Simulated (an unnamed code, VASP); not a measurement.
## CsH6: VASP beside the unnamed code

```xyz
7
Lattice="4.9609 0.0000 0.0000 -2.4804 4.2962 0.0000 0.0000 0.0000 4.5530" Properties=species:S:1:pos:R:3 pbc="T T T"
Cs    0.0000    0.0000    2.2765
H     0.7531    1.3044    1.2124
H    -1.7274    2.9919    1.2124
H     3.4547    0.0000    1.2124
H    -0.7531    1.3044    3.3406
H     1.5062    0.0000    3.3406
H     1.7274    2.9919    3.3406
```

Change from the starting cell: species swapped into the MoCl6 type (P-31m, No. 162).

Alike in both runs: task relaxation of cell and atoms; functional PBE; k mesh 6 × 6 × 4; occupations gaussian, width 0.1 eV; no spin polarisation.

|  | VASP | unnamed code |
| --- | --- | --- |
| version | VASP 6.6.1 | unnamed code |
| potentials or method | VASP PAW PBE potentials, release 64 (Cs_sv, H) | scalar-relativistic, plane waves, PAW |
| plane-wave cutoff (eV) | 600 | 420 |
| valence electrons in the cell | 15 | 15 |

```tsv
	VASP	unnamed code	unnamed code less VASP
gap on the k mesh at the Fermi level, each at its own relaxed structure (eV)	none	none	-
relaxed volume (Å³/atom)	19.85	23.45	+3.599
relaxed cell length with the largest relative difference (Å)	5.436	6.103	+0.6664
energy change over the relaxation (meV/atom)	-1911	-1912	-0.7
```

A gap of «none» marks a metal or a gap that the smearing closes. One of these differences is far larger than is usual between the two programs; its cause wasn't traced.

Caveats: the volume moved by over 15 % (VASP). The runs have no spin-orbit coupling, so splittings on Cs are missing.

Run times:

- unnamed code: 57 s of wall time on 1 thread of an Arm Neoverse V2, started by `dft run input.yaml --threads 1 --pin off --max-ram 2048MiB --backend cpu --events-out ev --progress --plain --runs-dir out`.

Each run was timed once on a host shared with other jobs, which can slow it. The unnamed code's time covers its whole relaxation, of 24 steps. The unnamed code was a development build.
